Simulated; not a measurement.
Input and command of a calculation (plane waves; scalar-relativistic PAW potentials unless the input names others):

```yaml
crystal:
  lattice:
    - [2.223635503, 1.2838165562, 3.628698306]
    - [-2.223635503, 1.2838165562, 3.628698306]
    - [0.0, -2.5676331125, 3.628698306]
  atoms:
    - { symbol: In, position: [0.0, 0.0, 0.0] }
    - { symbol: Te, position: [0.5, 0.5, 0.5] }
basis:
  ecutwfc: 420
kpoints:
  mp_grid: { grid: [18, 18, 18] }
hamiltonian:
  xc: pbe
  hubbard: { sites: [{ species: In, l: p, u_eff: 20.0 }] }
scf:
  occupations: { method: gaussian, width: 0.1 }
  max_iter: 60
output:
  forces: true
  eigenvalues: true
  stress: true
```

```bash
dft run input.yaml --threads 1 --pin off --max-ram 2560MiB --backend cpu --events-out ev --progress --plain --runs-dir out
```

Abridged log:
```
In: projections on atomic orbitals take those of the free atom [Kr] 4d10 5s2 5p1, of charge +0.00 (hamiltonian.pseudopotentials.projection_atoms); the dataset's partial waves leave at most 3.8e-6 of an orbital's norm unspanned inside its sphere
Te: projections on atomic orbitals take those of the free atom [Kr] 4d10 5s2 5p4, of charge +0.00 (hamiltonian.pseudopotentials.projection_atoms); the dataset's partial waves leave at most 7.8e-6 of an orbital's norm unspanned inside its sphere
Pseudopotentials: kind: paw
Pseudopotential: In, paw, valence charge 13, recommended cutoff 420 eV (normal)
Pseudopotential: Te, paw, valence charge 16, recommended cutoff 420 eV (normal)
Functional definition: PBE
Crystal: 2 atoms, lattice volume = 62.154 Å³
Basis set: ecut = 420 eV, 1243 PW (Γ), exchange–correlation on 60×60×60 points (8 copies of the dense FFT grid, shifted against one another)
Bands: 19, of which v1, the nominal top of the filled ones, is band 15 counted from 1 (14 counted from 0)
Symmetry: 12 space group operations
Space group: R-3m (ITA 166), of the structure as read, at distance tolerance 4.0e-5 Å
k-points: 580 of 5832
Initial density: superposition of atomic densities (chi_scale 0.1, normalization cell, long waves kept (reshape's long-wave potential 0.00 eV rms))
Initial wavefunctions: pseudopotential atomic-orbital guess
Functional: x = pbe(κ = 0.804, μ = 0.21951497), c = pbe(β = 0.06672455)
SCF iter   1: F=—  HF=-12570.163945 eV  |F-HF|=—  |Δ(HF+E_count)|=         —  Δρ=3.51e-2  dr2=1.60e0  ethr=3.10e-3  ⟨swp⟩=5.9  Hψ=57722  notcnv=0
SCF iter   2: F=—  HF=-12570.048040 eV  |F-HF|=—  |Δ(HF+E_count)|=   1.16e-1  Δρ=2.52e-2  dr2=8.81e-1  ethr=3.10e-3  ⟨swp⟩=2.2  Hψ=18162  notcnv=0  defer=131
SCF iter   3: F=—  HF=-12569.797208 eV  |F-HF|=—  |Δ(HF+E_count)|=   2.51e-1  Δρ=5.93e-3  dr2=3.64e-2  ethr=3.04e-3  ⟨swp⟩=3.4  Hψ=19768  notcnv=0  defer=131
SCF iter   4: F=—  HF=-12569.814883 eV  |F-HF|=—  |Δ(HF+E_count)|=   1.77e-2  Δρ=1.79e-3  dr2=1.72e-3  ethr=1.26e-4  ⟨swp⟩=2.4  Hψ=21106  notcnv=0  defer=106
SCF iter   5: F=—  HF=-12569.819014 eV  |F-HF|=—  |Δ(HF+E_count)|=   4.13e-3  Δρ=5.95e-4  dr2=2.60e-4  ethr=5.92e-6  ⟨swp⟩=2.0  Hψ=20812  notcnv=0  defer=106
SCF iter   6: F=—  HF=-12569.819852 eV  |F-HF|=—  |Δ(HF+E_count)|=   8.39e-4  Δρ=1.78e-4  dr2=3.63e-5  ethr=8.95e-7  ⟨swp⟩=2.1  Hψ=14414  notcnv=0  defer=106
SCF iter   7: F=—  HF=-12569.819960 eV  |F-HF|=—  |Δ(HF+E_count)|=   1.08e-4  Δρ=5.80e-5  dr2=3.24e-6  ethr=1.25e-7  ⟨swp⟩=2.1  Hψ=13896  notcnv=0  defer=104
SCF iter   8: F=—  HF=-12569.819963 eV  |F-HF|=—  |Δ(HF+E_count)|=   2.33e-6  Δρ=1.51e-5  dr2=1.56e-7  ethr=1.12e-8  ⟨swp⟩=3.0  Hψ=20029  notcnv=0  defer=104
SCF iter   9: F=-12569.819963 eV  HF=-12569.819963 eV  |F-HF|=1.13e-8  |Δ(HF+E_count)|=   3.52e-8  Δρ=3.00e-6  dr2=4.02e-9  ethr=3.45e-10  ⟨swp⟩=8.3  Hψ=58963  notcnv=0
SCF 1 converged in 9 iterations: F = -12569.819963 eV  dr2 = 4.02e-9
SCF converged after 9 iterations
Free energy (F): -12569.819963 eV
Harris-Foulkes:  -12569.819963 eV  (|F-HF|=1.13e-8)
Internal energy: -12569.813171 eV  (E = F + TS)
E sigma→0 (E₀):  -12569.816567 eV
Entropy (-TS):   -0.006791 eV (-3.396 meV/atom)
Fermi energy:    10.196525 eV
--- Forces (eV/Å), atoms counted from 1 ---
  atom   1  In     0.00000000     0.00000000     0.00000000
  atom   2  Te     0.00000000     0.00000000     0.00000000
--- Stress (GPa, compression-positive) ---
       19.835251       0.000000       0.000000
        0.000000      19.835251       0.000000
        0.000000       0.000000      19.812730
  P = ⅓ Tr σ = 19.8277 GPa (198.277 kbar)
Occupation matrices written to <dir>
```

**Question.** What is wrong with this input?

**Answer.** The fault is an enormous or negative U (hamiltonian.hubbard: not typed → {"sites": [{"species": "In", "l": "p", "u_eff": 20.0}]}, the first being the value of the sound run). Setting it back cures it. The run converged all the same, with an energy at zero smearing 4.3 eV/atom above the reference's (the Hamiltonian itself differs), pressure 19.83 GPa, largest force 0.000 eV/Å, no gap on the mesh, so convergence alone doesn't show that an input is right. A reference run on usual settings, whose relaxation ended at this geometry, converged, and the end of its own relaxation has pressure 0.02 GPa, largest force 0.000 eV/Å, no gap on the mesh.

It took 58 s on 1 thread of Arm Neoverse V1, with other jobs on the host, peak memory 1.2 GiB.